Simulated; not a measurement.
An input:

```yaml
crystal:
  lattice:
    - [0.0, 5.9497129522, 5.9497129522]
    - [5.9497129522, 0.0, 5.9497129522]
    - [5.9497129522, 5.9497129522, 0.0]
  atoms:
    - { symbol: Cs, position: [0.125, 0.125, 0.125] }
    - { symbol: Cs, position: [0.875, 0.875, 0.875] }
hamiltonian:
  xc: rpbe
  pseudopotentials:
    kind: paw
    paw:
      Cs: "pseudopotentials/Cs.paw"
basis:
  ecutwfc: 420
  fft_grid_basis: typed
kpoints:
  mp_grid: { grid: [8, 8, 8], shift: [0, 0, 0] }
magnetization:
  spin_polarized: false
scf:
  occupations: { method: fermi_dirac, width: 0.1 }
```

Terminal output

```
Engine: dft, x86_64-unknown-linux-gnu
Pseudopotentials: kind: paw
Pseudopotential: Cs, paw, valence charge 9, recommended cutoff 420 eV (normal) 
Functional definition: RPBE
  parameter kappa = 0.804
  parameter beta = 0.06672455060314922
  exchange = rpbe_x(kappa = kappa, mu = beta*pi^2/3)
  correlation = pbe_c(beta = beta)
Crystal: 2 atoms, lattice volume = 421.229 Å³
Basis set: ecut = 420 eV, 8291 PW (Γ)
Bands: 13, of which v1, the nominal top of the filled ones, is band 9 counted from 1 (8 counted from 0)
Symmetry: 48 space group operations
Space group: Fd-3m (ITA 227), of the structure as read, at distance tolerance 7.5e-5 Å
k-points: 29 of 512
Non-local potential: Cs, projectors of the file, l = 0: 3, l = 1: 2, l = 2: 2, l = 3: 2
PAW form: soft (Blöchl's): semilocal exchange-correlation on the pseudo side does not see the compensation charge
PAW frozen core: Cs, regenerated for the run's functional, and the local potential with it (the file was generated under x = pbe(κ = 0.804, μ = 0.2195149727645171), c = pbe(β = 0.06672455060314922))
PAW one-centre angular grid: Cs, 194 points (default); XC on 64 Gauss nodes
Initial density: superposition of atomic densities (neutral atoms: chi_scale 0, normalization atom), corrected by the library's trained network
Initial wavefunctions: pseudopotential atomic-orbital guess
Functional: x = rpbe, c = pbe(β = 0.06672455060314922)
SCF iter   1: F=—  HF=-11360.399801 eV  |F-HF|=—  |Δ(HF+E_count)|=         —  Δρ=6.33e-4  dr2=3.61e-3  ethr=1.77e-3  ⟨swp⟩=6.4  Hψ=2503  notcnv=0
SCF iter   2: F=—  HF=-11360.404081 eV  |F-HF|=—  |Δ(HF+E_count)|=   4.28e-3  Δρ=3.68e-4  dr2=2.03e-3  ethr=2.01e-5  ⟨swp⟩=3.1  Hψ=961  notcnv=0
SCF iter   3: F=—  HF=-11360.408355 eV  |F-HF|=—  |Δ(HF+E_count)|=   4.27e-3  Δρ=1.57e-4  dr2=8.38e-4  ethr=1.13e-5  ⟨swp⟩=2.2  Hψ=488  notcnv=0
SCF iter   4: F=—  HF=-11360.409786 eV  |F-HF|=—  |Δ(HF+E_count)|=   1.43e-3  Δρ=9.70e-5  dr2=9.62e-5  ethr=4.66e-6  ⟨swp⟩=3.2  Hψ=698  notcnv=0
SCF iter   5: F=—  HF=-11360.410184 eV  |F-HF|=—  |Δ(HF+E_count)|=   3.98e-4  Δρ=4.93e-5  dr2=5.49e-5  ethr=5.35e-7  ⟨swp⟩=3.1  Hψ=741  notcnv=0
SCF iter   6: F=—  HF=-11360.410204 eV  |F-HF|=—  |Δ(HF+E_count)|=   1.98e-5  Δρ=1.19e-5  dr2=1.11e-6  ethr=3.05e-7  ⟨swp⟩=3.0  Hψ=668  notcnv=0
SCF iter   7: F=—  HF=-11360.410205 eV  |F-HF|=—  |Δ(HF+E_count)|=   1.21e-6  Δρ=2.95e-6  dr2=2.49e-7  ethr=6.15e-9  ⟨swp⟩=3.1  Hψ=706  notcnv=0
SCF iter   8: F=-11360.410205 eV  HF=-11360.410205 eV  |F-HF|=1.16e-9  |Δ(HF+E_count)|=   1.07e-7  Δρ=3.72e-7  dr2=3.41e-9  ethr=5.56e-10  ⟨swp⟩=2.7  Hψ=780  notcnv=0
SCF 1 converged in 8 iterations: F = -11360.410205 eV  dr2 = 3.41e-9
SCF converged after 8 iterations
Free energy (F): -11360.410205 eV
Harris-Foulkes:  -11360.410205 eV  (|F-HF|=1.16e-9)
Internal energy: -11360.341667 eV  (E = F + TS)
E sigma→0 (E₀):  -11360.375936 eV
Entropy (-TS):   -0.068538 eV (-34.269 meV/atom)
Fermi energy:    0.463739 eV
--- Per-component energies (eV) ---
  E_band       = -224.554599
  E_kinetic    = 280.758046
  E_local      = -1073.463913  (includes V_loc(G=0)·N_el)
  E_nonlocal   = 59.432903
  E_hartree    = 398.565878
  E_xc         = -346.088874
  E_vxc        = -247.960287  (∫ρ·V_xc dr)
  E_paw        = -10151.431090  (= ΣΔE_a)
  E_vpaw       = -40.451853  (= ΣTr[D̂ρ^β])
  E_aug_tail   = -0.000003  (compensation charges beyond the density's cutoff)
  E_ewald      = -528.009217
  E_core_change = -0.105398  (= ΣΔE_core)
  E_smearing   = -0.068538  (= −TS)
  E_closure    = 0.000000  (closes the sum)
  Σ components = -11360.410205   (vs F -11360.410205, Δ=0.00e0)
```

Run time: the run behind this (2 atoms in its input) took 2.1 s of wall time on 2 threads (processor not recorded). The program was a development build.
